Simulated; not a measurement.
A crystal relaxed with r2SCAN in a plane-wave code has space group Cm (No. 8) and a = 11.431 Å, b = 3.437 Å, c = 5.982 Å, β = 99.9°.

```tsv
atom	site	x	y	z
Ga	2a	0.0003	0.0000	0.0020
Xx	2a	0.0004	0.5000	0.5003
Xx	2a	0.2465	0.5000	0.2421
Xx	2a	0.2538	0.0000	0.7584
N	2a	0.4466	0.0000	0.8364
N	2a	0.4389	0.5000	0.2905
N	2a	0.1726	0.0000	0.0565
N	2a	0.1909	0.5000	0.5638
```

r2SCAN gives a direct gap of 0.18 eV at Γ. The HSE06 gap is direct at Γ: 0.86 eV. With PBE the valence top at Γ–M₂ (0.10 of the way from Γ) and the conduction bottom at Γ reach the same energy, so the least gap is zero; the least direct gap is 0.05 eV. Meshes: r2SCAN 8×8×4, HSE06 4×4×4, PBE 8×8×4.

Q: Which element is Xx?
A. B
B. Tl
C. In
D. Al

A: C. Xx is In: In3GaN4, ordered on the zincblende lattice (Cm) with 8 atoms a cell. Ga is surrounded by 4 N at 1.94–2.03 Å; In is surrounded by 4 N at 2.15–2.20 Å; In is surrounded by 4 N at 2.13–2.17 Å; N is surrounded by 2 Ga at 2.03 Å and 2 In at 2.17–2.20 Å; N is surrounded by 1 Ga at 1.97 Å and 3 In at 2.17 Å; N is surrounded by 1 Ga at 1.94 Å and 3 In at 2.14–2.15 Å; N is surrounded by 4 In at 2.13–2.15 Å.

Values at 0 K without nuclear motion; spin polarisation is off, and the phase may be a hypothetical one.

No spin-orbit coupling is included; it can move band edges with weight on the heavy atoms by tenths of an eV.

Gaps or overlaps of about a tenth of an eV are at the limit of these meshes: between the points read a gap can be smaller or closed.

The meshes of the hybrids are coarse, so their gaps aren't converged to the digits shown.

Wall-clock times with 8 atoms in the input: PBE band structure, 15 s; r2SCAN single point, 24 s; PBE relaxation, 74 s; r2SCAN relaxation, 91 s; HSE06 single point, 2.7 min. They ran on 4 threads of Arm Neoverse V2. Launch command: `dft run input.yaml --threads 4 --pin off --max-ram 6451MiB --backend cpu --events-out ev --progress --plain --runs-dir out`. This isn't a like-for-like benchmark. The hosts were shared, so the times are rough. The program was a development build.
